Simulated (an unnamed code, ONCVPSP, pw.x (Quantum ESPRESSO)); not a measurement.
**What a changed setting does to a pw.x run (diamond Mg)**

Potential: optimised norm-conserving Vanderbilt (ONCV), ONCVPSP 4.0.1, PBEsol; core [Ne], reference 3s2; waves: 3s: rc 2.25 bohr, ncon 4, nbas 8, qcut 3 1/bohr, 2 projectors, debl 2 Ha; p scattering state at 0.19 Ha: rc 2.20 bohr, ncon 3, nbas 6, qcut 4.1 1/bohr, 2 projectors, debl 1.6 Ha; d scattering state at 0.05 Ha: rc 2.15 bohr, ncon 4, nbas 7, qcut 4.9 1/bohr, 2 projectors, debl 1.5 Ha; local part: polynomial inside 2.00 bohr (lpopt 5, dvloc0 3 Ha); core correction: Teter function, fcfact 3.75, rcfact 1.15.

The reference run (k-mesh 8³, cutoffs 50/200 Ry, Fermi–Dirac 0.01 Ry, mixing_beta 0.4, conv_thr 1e-9, no spin) gives 0.03 GPa at 38.999 Å³/atom, where all-electron LAPW gives -0.01 GPa. This run, with its own iteration cap, changes conv_thr to 1e-18, a wrong or extreme entry chosen on purpose.

```
&control
  calculation='scf', prefix='x', pseudo_dir='./', outdir='./tmp', tstress=.true., disk_io='none'
/
&system
  ibrav=0, nat=2, ntyp=1, ecutwfc=50, ecutrho=200, nbnd=9,
  occupations='smearing', smearing='fd', degauss=0.01
/
&electrons
  conv_thr=1e-18, mixing_beta=0.4, electron_maxstep=70
/
ATOMIC_SPECIES
Mg 1.0 Mg.UPF
CELL_PARAMETERS angstrom
  0.00000000 3.39118246 3.39118246
  3.39118246 0.00000000 3.39118246
  3.39118246 3.39118246 0.00000000
ATOMIC_POSITIONS crystal
Mg 0.0000 0.0000 0.0000
Mg 0.2500 0.2500 0.2500
K_POINTS automatic
8 8 8 0 0 0
```

```bash
pw.x < Mg.scf.in > Mg.scf.out
```

**Question.** How does the run end?

**Answer.** It converges in 16 iterations; the free energy moves by +0.0 meV/atom and the pressure by +0.00 GPa. The result is that of the reference run.

```
Message from routine setup:
     using ibrav=0 with symmetry is DISCOURAGED, use correct ibrav instead
     lattice parameter (alat)  =       9.0629  a.u.
     unit-cell volume          =     526.3566 (a.u.)^3
     number of electrons       =         4.00
     number of Kohn-Sham states=            9
     kinetic-energy cutoff     =      50.0000  Ry
     charge density cutoff     =     200.0000  Ry
     scf convergence threshold =      1.0E-18
     Exchange-correlation= PBESOL
     number of k points=    29  Fermi-Dirac smearing, width (Ry)=  0.0100
     iteration #  1     ecut=    50.00 Ry     beta= 0.40
     c_bands:  1 eigenvalues not converged
     total energy              =      -3.72196858 Ry
     estimated scf accuracy    <       0.00375379 Ry
     iteration #  2     ecut=    50.00 Ry     beta= 0.40
     total energy              =      -3.72185169 Ry
     estimated scf accuracy    <       0.00115027 Ry
     iteration #  3     ecut=    50.00 Ry     beta= 0.40
     total energy              =      -3.72191943 Ry
     estimated scf accuracy    <       0.00001954 Ry
     [... 10 iterations left out ...]
     iteration # 14     ecut=    50.00 Ry     beta= 0.40
     total energy              =      -3.72192159 Ry
     estimated scf accuracy    <          1.1E-16 Ry
     iteration # 15     ecut=    50.00 Ry     beta= 0.40
     total energy              =      -3.72192159 Ry
     estimated scf accuracy    <          4.9E-18 Ry
     iteration # 16     ecut=    50.00 Ry     beta= 0.40
     the Fermi energy is     0.7429 ev
!    total energy              =      -3.72192159 Ry
     estimated scf accuracy    <          3.2E-19 Ry
     smearing contrib. (-TS)   =      -0.00553391 Ry
     The total energy is F=E-TS. E is the sum of the following terms:
     one-electron contribution =       1.40303796 Ry
     hartree contribution      =       0.10865080 Ry
     xc contribution           =      -1.86574389 Ry
     ewald contribution        =      -3.36233255 Ry
     convergence has been achieved in  16 iterations
          total   stress  (Ry/bohr**3)                   (kbar)     P=        0.27
     Message from routine punch:
     Nothing written, as per user request (disk_io='none')
```

The run took about 22 s on one core of a shared host (Intel(R) Xeon(R) Platinum 8488C, 96 threads, 372 GiB, load 34).

The version of Quantum ESPRESSO was 7.5.
